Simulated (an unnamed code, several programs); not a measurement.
RbGeBr3 (cubic perovskite), relaxed with PBE in the unnamed code (plane waves, PAW): it is cubic, Pm-3m (No. 221); a = 5.567 Å in the conventional setting, 34.52 Å³ an atom. Around Rb lie 12 Br at 3.94 Å; around Ge lie 6 Br at 2.78 Å; around Br lie 2 Ge at 2.78 Å and 4 Rb at 3.94 Å. The cell was then scaled with its shape and fractional coordinates held. The cell comes from a prototype generator: it can be a known phase or a hypothetical one. Spin polarisation is off.

```csv
V (Å³/atom),E (meV/atom)
32.444,12.81
33.480,3.69
34.515,0.00
36.586,5.72
```

(1) Pass a cubic E = c₀ + c₁u + c₂u² + c₃u³, with u = V − 34.256 Å³, through these points.

(2) Where is the minimum, and what bulk modulus follows?

(3) Predict the energy and the pressure at the withheld volume, 35.551 Å³.

## Answers

(1) c₀ = 0.46, c₁ = -2.345, c₂ = 2.252, c₃ = -0.1188 (meV and Å³).

(2) dE/du = 0 at u = +0.544, so V₀ = 34.80 Å³. B = V₀ d²E/dV² = 34.80 × (2c₂ + 6c₃u) = 34.80 × 4.117 = 143 meV/Å³, and 1 meV/Å³ is 0.16022 GPa: 23 GPa. A third-order Birch-Murnaghan fit to all five points gives 34.81 Å³ and 23 GPa.

(3) With u = +1.295: E ≈ 0.94 meV and P = −dE/dV ≈ -0.46 GPa. The run gives 0.90 meV and, from its stress, -0.46 GPa.

Timing: 5 of the runs behind this (PBE single point; inputs of 5 atoms) needed 0.92 to 0.96 s of wall time each (median 0.95 s), on 2 threads of Intel Xeon Platinum 8581C (Emerald Rapids). Launch command: `dft run input.yaml --threads 2 --pin off --max-ram 3686MiB --backend cpu --events-out ev --progress --plain --runs-dir out`. The hosts were shared, and the unnamed code was a development build.
